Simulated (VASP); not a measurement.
**CdO in VASP: relaxing the cell with several functionals**

Where does zincblende CdO come to rest with PBEsol and LDA? The results are then set beside those of the unnamed code from the same starts. This is a trial cell built on a prototype, not taken from a measured structure, and it needn't be the compound's ground state.

The runs shown are made with VASP 6.6.1. PAW datasets, plane waves, zero pressure. Computed, not measured; no magnetism was allowed, and the structure may never have been made.

## (1) The cell

The cell comes from an earlier relaxation with PBE in another program.

Space group F-43m (No. 216), cubic; conventional cell a = 5.134 Å, 16.91 Å³ an atom. Around Cd lie 4 O at 2.22 Å; around O lie 4 Cd at 2.22 Å.

The structure in full:

```cif
data_structure
_symmetry_space_group_name_H-M 'P 1'
_symmetry_Int_Tables_number 1
_cell_length_a 3.6302
_cell_length_b 3.6302
_cell_length_c 3.6302
_cell_angle_alpha 60.000
_cell_angle_beta 60.000
_cell_angle_gamma 60.000
_cell_volume 33.83
loop_
_atom_site_label
_atom_site_type_symbol
_atom_site_fract_x
_atom_site_fract_y
_atom_site_fract_z
_atom_site_occupancy
Cd1 Cd 0.00000 0.00000 0.00000 1
O1 O 0.25000 0.25000 0.25000 1
```

## (2) PBEsol: cell and atoms

File INCAR:

```
ENCUT = 600.000000
SIGMA = 0.020000
EDIFF = 1.00e-07
EDIFFG = -5.00e-03
GGA = PS
PREC = Accurate
IBRION = 2
ISIF = 3
ISMEAR = -1
NBANDS = 16
NELM = 120
NSW = 40
LASPH = .TRUE.
LCHARG = .FALSE.
LWAVE = .FALSE.
LREAL = .FALSE.
```

File KPOINTS:

```
KPOINTS created by Atomic Simulation Environment
0
Gamma
8 8 8
0 0 0
```

File POSCAR:

```
Cd O
 1.0000000000000000
     0.0000000000000000    2.5669206897736205    2.5669206897736205
     2.5669206897736205    0.0000000000000000    2.5669206897736205
     2.5669206897736205    2.5669206897736205    0.0000000000000000
 Cd  O
   1   1
Cartesian
  0.0000000000000000  0.0000000000000000 -0.0000000000000000
  1.2834603448868100  1.2834603448868100  1.2834603448868100
```

Potentials: the recommended PBE PAW datasets, 18 valence electrons in the neutral cell.

Run with:

```sh
$ mpirun -np 1 vasp_std
```

The first run moved the cell so far that it was started again from its end, on a fresh basis. The second run's POSCAR:

```
Cd O
 1.0000000000000000
    -0.0000000000000000    2.5351669083365680    2.5351669083365680
     2.5351669083365680   -0.0000000000000000    2.5351669083365680
     2.5351669083365680    2.5351669083365680    0.0000000000000000
 Cd  O
   1   1
Cartesian
  0.0000000000000000  0.0000000000000000  0.0000000000000000
  1.2675834541682840  1.2675834541682840  1.2675834541682840
```

The files below are the second run's.

Printed to the terminal (iteration lines stand in OSZICAR):

```text
POSCAR found type information on POSCAR CdO
 POSCAR found :  2 types and       2 ions
 -----------------------------------------------------------------------------
|                                                                             |
|                                                                             |
|     You enforced a specific xc type in the INCAR file but a different       |
|     I HOPE YOU KNOW WHAT YOU ARE DOING!                                     |
|                                                                             |
 -----------------------------------------------------------------------------

 LDA part: xc-table for (Slater+PW92), standard interpolation
 POSCAR, INCAR and KPOINTS ok, starting setup
 FFT: planning ... GRIDC
 FFT: planning ... GRID_SOFT
 FFT: planning ... GRID
 WAVECAR not read
 WARNING: random wavefunctions but no delay for mixing, default for NELMDL
 entering main loop
 curvature:   0.00 expect dE= 0.000E+00 dE for cont linesearch  0.000E+00
 search vector abs. value=  0.169E-05
 reached required accuracy - stopping structural energy minimisation
```

OSZICAR:

```text
N       E                     dE             d eps       ncg     rms          rms(c)
DAV:   1     0.127525239800E+03    0.12753E+03   -0.10914E+04   960   0.124E+03
DAV:   2    -0.565235092699E+01   -0.13318E+03   -0.12196E+03  1032   0.299E+02
DAV:   3    -0.101168261309E+02   -0.44645E+01   -0.44529E+01  1168   0.599E+01
DAV:   4    -0.101309882511E+02   -0.14162E-01   -0.14162E-01  1104   0.330E+00
DAV:   5    -0.101310428059E+02   -0.54555E-04   -0.54555E-04  1192   0.179E-01    0.109E+01
DAV:   6    -0.847392587072E+01    0.16571E+01   -0.50018E+00  1240   0.378E+01    0.875E+00
DAV:   7    -0.839826148182E+01    0.75664E-01   -0.76790E-01   944   0.845E+00    0.471E+00
DAV:   8    -0.837607485940E+01    0.22187E-01   -0.15647E-01   952   0.324E+00    0.650E-01
DAV:   9    -0.837118363761E+01    0.48912E-02   -0.11083E-02  1056   0.978E-01    0.150E-01
DAV:  10    -0.837124347972E+01   -0.59842E-04   -0.18084E-03   952   0.411E-01    0.492E-02
DAV:  11    -0.837131770749E+01   -0.74228E-04   -0.15547E-04  1144   0.125E-01    0.408E-02
DAV:  12    -0.837130385766E+01    0.13850E-04   -0.35763E-05  1056   0.644E-02    0.980E-03
DAV:  13    -0.837130392786E+01   -0.70200E-07   -0.21792E-06  1016   0.176E-02    0.492E-03
DAV:  14    -0.837130368085E+01    0.24702E-06   -0.88936E-07  1104   0.859E-03    0.724E-04
DAV:  15    -0.837130367883E+01    0.20157E-08   -0.27378E-08   576   0.158E-03
   1 F= -.83713037E+01 E0= -.83712138E+01  d E =-.837130E+01
```

OUTCAR, selected sections:

```text
k-points           NKPTS =     29   k-points in BZ     NKDIM =     29   number of bands    NBANDS=     16

   NELECT =      18.0000    total number of electrons

   dimension x,y,z NGX =    30 NGY =   30 NGZ =   30
   dimension x,y,z NGXF=    60 NGYF=   60 NGZF=   60

  energy-cutoff  :      600.00
  volume of cell :       32.59
      direct lattice vectors                 reciprocal lattice vectors
     0.000000000  2.535166908  2.535166908    -0.197225673  0.197225673  0.197225673
     2.535166908  0.000000000  2.535166908     0.197225673 -0.197225673  0.197225673
     2.535166908  2.535166908  0.000000000     0.197225673  0.197225673 -0.197225673

 k-points in reciprocal lattice and weights: KPOINTS created by Atomic Simulation Env
   0.00000000  0.00000000  0.00000000       0.002
   0.12500000  0.00000000  0.00000000       0.016
   0.25000000  0.00000000  0.00000000       0.016
   0.37500000  0.00000000  0.00000000       0.016
   0.50000000  0.00000000  0.00000000       0.008
   0.12500000  0.12500000  0.00000000       0.012
   0.25000000  0.12500000  0.00000000       0.047
   0.37500000  0.12500000  0.00000000       0.047
[... 21 more k-points ...]

 E-fermi :   0.2718

 k-point     1 :       0.0000    0.0000    0.0000
  band No.  band energies     occupation
      1     -16.5910      2.00000
      2      -6.7894      2.00000
      3      -6.7894      2.00000
      4      -6.7894      2.00000
      5      -5.8465      2.00000
      6      -5.8465      2.00000
      7      -0.1362      2.00000
      8       0.2559      1.37777
      9       0.2559      1.37776
     10       0.2559      1.37776
     11      12.4353      0.00000
     12      12.4353      0.00000
     13      12.4353      0.00000
     14      17.4810      0.00000
     15      17.9058      0.00000
     16      17.9058      0.00000

 k-point     2 :       0.1250    0.0000    0.0000
  band No.  band energies     occupation
      1     -16.5481      2.00000
      2      -6.7423      2.00000
      3      -6.7414      2.00000
      4      -6.7414      2.00000
      5      -5.8521      2.00000
      6      -5.8521      2.00000
      7      -0.9239      2.00000
      8       0.1615      1.99196
      9       0.1615      1.99196
     10       1.0931      0.00000
     11      11.1120      0.00000
     12      12.5105      0.00000
     13      12.5105      0.00000
     14      16.5018      0.00000
     15      17.4014      0.00000
     16      17.4014      0.00000

 k-point     3 :       0.2500    0.0000    0.0000
  band No.  band energies     occupation
      1     -16.4461      2.00000
      2      -6.6417      2.00000
      3      -6.6417      2.00000
      4      -6.5263      2.00000
      5      -5.8392      2.00000
      6      -5.8392      2.00000
      7      -2.0377      2.00000
      8      -0.0731      2.00000
      9      -0.0731      2.00000
     10       2.3152      0.00000
     11       9.0442      0.00000
     12      12.5187      0.00000
     13      12.5187      0.00000
     14      15.5408      0.00000
     15      17.1885      0.00000
     16      17.1885      0.00000

 k-point     4 :       0.3750    0.0000    0.0000
  band No.  band energies     occupation
      1     -16.3466      2.00000
      2      -6.5764      2.00000
      3      -6.5764      2.00000
      4      -6.0491      2.00000
      5      -5.7752      2.00000
      6      -5.7752      2.00000
      7      -3.2408      2.00000
      8      -0.3206      2.00000
      9      -0.3206      2.00000
     10       3.6371      0.00000
     11       7.3616      0.00000
     12      12.3163      0.00000
     13      12.3163      0.00000
     14      15.0245      0.00000
     15      17.8040      0.00000
     16      17.8040      0.00000

[... the tables of k-points 5 to 29 left out ...]

  Total        0.0048307      0.0048307      0.0048307      0.0000000     -0.0000000     -0.0000000
  in kB        0.2375052      0.2375052      0.2375052      0.0000000     -0.0000000     -0.0000000
  external PRESSURE =       0.2375052 kB  Pullay stress =       0.0000000 kB

 POSITION                                       TOTAL-FORCE (eV/Angst)
 -----------------------------------------------------------------------------------
      0.00000      0.00000      0.00000         0.000000     -0.000000     -0.000000
      1.26758      1.26758      1.26758        -0.000000      0.000000      0.000000
 -----------------------------------------------------------------------------------
    total drift:                                0.000000      0.000000     -0.000000

  FREE ENERGIE OF THE ION-ELECTRON SYSTEM (eV)
  ---------------------------------------------------
  free  energy   TOTEN  =        -8.3713036788 eV

  energy  without entropy=       -8.3711238812  energy(sigma->0) =       -8.37121378
```

CONTCAR

```
Cd O
   1.00000000000000
     0.0000000000000000    2.5351669083365680    2.5351669083365680
     2.5351669083365680    0.0000000000000000    2.5351669083365680
     2.5351669083365680    2.5351669083365680    0.0000000000000000
  Cd              O
     1     1
Direct
     0.0000000000000000    0.0000000000000000    0.0000000000000000
     0.2500000000000000    0.2500000000000000    0.2500000000000000

  0.00000000E+00  0.00000000E+00  0.00000000E+00
  0.00000000E+00  0.00000000E+00  0.00000000E+00
```

Hardware: 1 MPI rank of Intel Xeon Platinum 8488C, shared host.

|  | before | after | change |
| --- | --- | --- | --- |
| a (Å) | 5.134 | 5.070 | -1.24 % |
| volume (Å³/atom) | 16.914 | 16.294 | -3.67 % |
| shortest distance (Å) | 2.223 | 2.196 | -1.24 % |
| space group | F-43m | F-43m | same |

## (3) Relaxation with LDA

INCAR: that of step 2 with these lines changed.

```diff
@@ -4,3 +4,3 @@
 EDIFFG = -5.00e-03
-GGA = PS
+GGA = CA
 PREC = Accurate
```

KPOINTS is that of step 2.

POSCAR is that of step 2.

The run uses the recommended LDA PAW datasets (18 valence electrons a neutral cell).

Run with:

```sh
$ mpirun -np 1 vasp_std
```

The first run moved the cell so far that it was started again from its end, on a fresh basis. The second run's POSCAR:

```
Cd O
 1.0000000000000000
     0.0000000000000000    2.5051888171889152    2.5051888171889152
     2.5051888171889152    0.0000000000000000    2.5051888171889152
     2.5051888171889152    2.5051888171889152    0.0000000000000000
 Cd  O
   1   1
Cartesian
  0.0000000000000000  0.0000000000000000  0.0000000000000000
  1.2525944085944576  1.2525944085944576  1.2525944085944576
```

The files below are the second run's.

Standard output, without the iteration lines:

```text
POSCAR found type information on POSCAR CdO
 POSCAR found :  2 types and       2 ions
 LDA part: xc-table for (Slater(with rela. corr.)+CA(PZ))
 , standard interpolation
 POSCAR, INCAR and KPOINTS ok, starting setup
 FFT: planning ... GRIDC
 FFT: planning ... GRID_SOFT
 FFT: planning ... GRID
 WAVECAR not read
 WARNING: random wavefunctions but no delay for mixing, default for NELMDL
 entering main loop
 curvature:   0.00 expect dE= 0.000E+00 dE for cont linesearch  0.000E+00
 search vector abs. value=  0.646E-06
 reached required accuracy - stopping structural energy minimisation
```

OSZICAR:

```text
N       E                     dE             d eps       ncg     rms          rms(c)
DAV:   1     0.132951596190E+03    0.13295E+03   -0.10925E+04   936   0.125E+03
DAV:   2    -0.668188166926E+01   -0.13963E+03   -0.12845E+03  1048   0.307E+02
DAV:   3    -0.110195239609E+02   -0.43376E+01   -0.43281E+01  1120   0.596E+01
DAV:   4    -0.110333573246E+02   -0.13833E-01   -0.13833E-01  1128   0.328E+00
DAV:   5    -0.110334119255E+02   -0.54601E-04   -0.54601E-04  1152   0.179E-01    0.120E+01
DAV:   6    -0.928377889366E+01    0.17496E+01   -0.51845E+00  1232   0.383E+01    0.950E+00
DAV:   7    -0.920097035540E+01    0.82809E-01   -0.81378E-01   944   0.902E+00    0.516E+00
DAV:   8    -0.917140726524E+01    0.29563E-01   -0.17283E-01   952   0.330E+00    0.686E-01
DAV:   9    -0.916627061052E+01    0.51367E-02   -0.11301E-02  1104   0.106E+00    0.136E-01
DAV:  10    -0.916626960093E+01    0.10096E-05   -0.16552E-03  1024   0.390E-01    0.541E-02
DAV:  11    -0.916628473306E+01   -0.15132E-04   -0.95245E-05  1144   0.130E-01    0.297E-02
DAV:  12    -0.916627645288E+01    0.82802E-05   -0.24582E-05  1040   0.587E-02    0.687E-03
DAV:  13    -0.916627633901E+01    0.11386E-06   -0.15276E-06  1024   0.125E-02    0.302E-03
DAV:  14    -0.916627630350E+01    0.35513E-07   -0.11471E-07   816   0.395E-03
   1 F= -.91662763E+01 E0= -.91661895E+01  d E =-.916628E+01
```

From OUTCAR:

```text
k-points           NKPTS =     29   k-points in BZ     NKDIM =     29   number of bands    NBANDS=     16

   NELECT =      18.0000    total number of electrons

   dimension x,y,z NGX =    28 NGY =   28 NGZ =   28
   dimension x,y,z NGXF=    56 NGYF=   56 NGZF=   56

  energy-cutoff  :      600.00
  volume of cell :       31.44
      direct lattice vectors                 reciprocal lattice vectors
     0.000000000  2.505188817  2.505188817    -0.199585754  0.199585754  0.199585754
     2.505188817  0.000000000  2.505188817     0.199585754 -0.199585754  0.199585754
     2.505188817  2.505188817  0.000000000     0.199585754  0.199585754 -0.199585754

 k-points in reciprocal lattice and weights: KPOINTS created by Atomic Simulation Env
   0.00000000  0.00000000  0.00000000       0.002
   0.12500000  0.00000000  0.00000000       0.016
   0.25000000  0.00000000  0.00000000       0.016
   0.37500000  0.00000000  0.00000000       0.016
   0.50000000  0.00000000  0.00000000       0.008
   0.12500000  0.12500000  0.00000000       0.012
   0.25000000  0.12500000  0.00000000       0.047
   0.37500000  0.12500000  0.00000000       0.047
[... 21 more k-points ...]

 E-fermi :   0.4160

 k-point     1 :       0.0000    0.0000    0.0000
  band No.  band energies     occupation
      1     -16.4699      2.00000
      2      -6.7996      2.00000
      3      -6.7996      2.00000
      4      -6.7996      2.00000
      5      -5.7453      2.00000
      6      -5.7453      2.00000
      7      -0.0141      2.00000
      8       0.4006      1.36722
      9       0.4006      1.36721
     10       0.4006      1.36721
     11      12.6604      0.00000
     12      12.6604      0.00000
     13      12.6604      0.00000
     14      17.8419      0.00000
     15      18.2380      0.00000
     16      18.2380      0.00000

 k-point     2 :       0.1250    0.0000    0.0000
  band No.  band energies     occupation
      1     -16.4211      2.00000
      2      -6.7551      2.00000
      3      -6.7472      2.00000
      4      -6.7472      2.00000
      5      -5.7518      2.00000
      6      -5.7518      2.00000
      7      -0.7946      2.00000
      8       0.3005      1.99383
      9       0.3005      1.99383
     10       1.2244      0.00000
     11      11.3237      0.00000
     12      12.7440      0.00000
     13      12.7440      0.00000
     14      16.8259      0.00000
     15      17.7255      0.00000
     16      17.7255      0.00000

 k-point     3 :       0.2500    0.0000    0.0000
  band No.  band energies     occupation
      1     -16.3052      2.00000
      2      -6.6385      2.00000
      3      -6.6385      2.00000
      4      -6.5346      2.00000
      5      -5.7384      2.00000
      6      -5.7384      2.00000
      7      -1.9492      2.00000
      8       0.0494      2.00000
      9       0.0494      2.00000
     10       2.4616      0.00000
     11       9.2314      0.00000
     12      12.7649      0.00000
     13      12.7649      0.00000
     14      15.8743      0.00000
     15      17.5145      0.00000
     16      17.5145      0.00000

 k-point     4 :       0.3750    0.0000    0.0000
  band No.  band energies     occupation
      1     -16.1925      2.00000
      2      -6.5667      2.00000
      3      -6.5667      2.00000
      4      -6.0175      2.00000
      5      -5.6682      2.00000
      6      -5.6682      2.00000
      7      -3.2362      2.00000
      8      -0.2180      2.00000
      9      -0.2180      2.00000
     10       3.8091      0.00000
     11       7.5395      0.00000
     12      12.5638      0.00000
     13      12.5638      0.00000
     14      15.3441      0.00000
     15      18.1685      0.00000
     16      18.1685      0.00000

[... the tables of k-points 5 to 29 left out ...]

  Total        0.0029868      0.0029868      0.0029868      0.0000000      0.0000000      0.0000000
  in kB        0.1521815      0.1521815      0.1521815      0.0000000      0.0000000      0.0000000
  external PRESSURE =       0.1521815 kB  Pullay stress =       0.0000000 kB

 POSITION                                       TOTAL-FORCE (eV/Angst)
 -----------------------------------------------------------------------------------
      0.00000      0.00000      0.00000        -0.000000     -0.000000     -0.000000
      1.25259      1.25259      1.25259         0.000000      0.000000      0.000000
 -----------------------------------------------------------------------------------
    total drift:                               -0.000000     -0.000000     -0.000000

  FREE ENERGIE OF THE ION-ELECTRON SYSTEM (eV)
  ---------------------------------------------------
  free  energy   TOTEN  =        -9.1662763035 eV

  energy  without entropy=       -9.1661027291  energy(sigma->0) =       -9.16618952
```

CONTCAR

```
Cd O
   1.00000000000000
     0.0000000000000000    2.5051888171889152    2.5051888171889152
     2.5051888171889152    0.0000000000000000    2.5051888171889152
     2.5051888171889152    2.5051888171889152    0.0000000000000000
  Cd              O
     1     1
Direct
     0.0000000000000000    0.0000000000000000    0.0000000000000000
     0.2500000000000000    0.2500000000000000    0.2500000000000000

  0.00000000E+00  0.00000000E+00  0.00000000E+00
  0.00000000E+00  0.00000000E+00  0.00000000E+00
```

Hardware: 1 MPI rank of Intel Xeon Platinum 8488C, shared host.

```
                       before   after   change
                a (Å)   5.134   5.010  -2.40 %
     volume (Å³/atom)  16.914  15.722  -7.04 %
shortest distance (Å)   2.223   2.170  -2.40 %
          space group   F-43m   F-43m     same
```

## (4) The relaxed cells

| level | a (Å) | volume (Å³/atom) | space group | unnamed code: volume (Å³/atom) |
| --- | --- | --- | --- | --- |
| PBEsol | 5.070 | 16.294 | F-43m | 16.117 |
| LDA | 5.010 | 15.722 | F-43m | 15.516 |

The PBEsol run changed the volume by -3.7 % from its own start of 16.91 Å³/atom. The volume spreads over 3.6 %, from LDA to PBEsol. The two programs differ by at most 1.31 % in volume. Each program uses its own PAW datasets and cutoff. VASP's cell holds 18 valence electrons and the unnamed code's 26. LDA means the Perdew–Zunger form in VASP and the Perdew–Wang form in the unnamed code.

Wall times with 2 atoms in the input: LDA relaxation, 15 s; PBEsol relaxation, 22 s. They ran on one MPI rank of Intel Xeon Platinum 8488C. This isn't a like-for-like benchmark. The machines were shared with other jobs, which can slow a run.
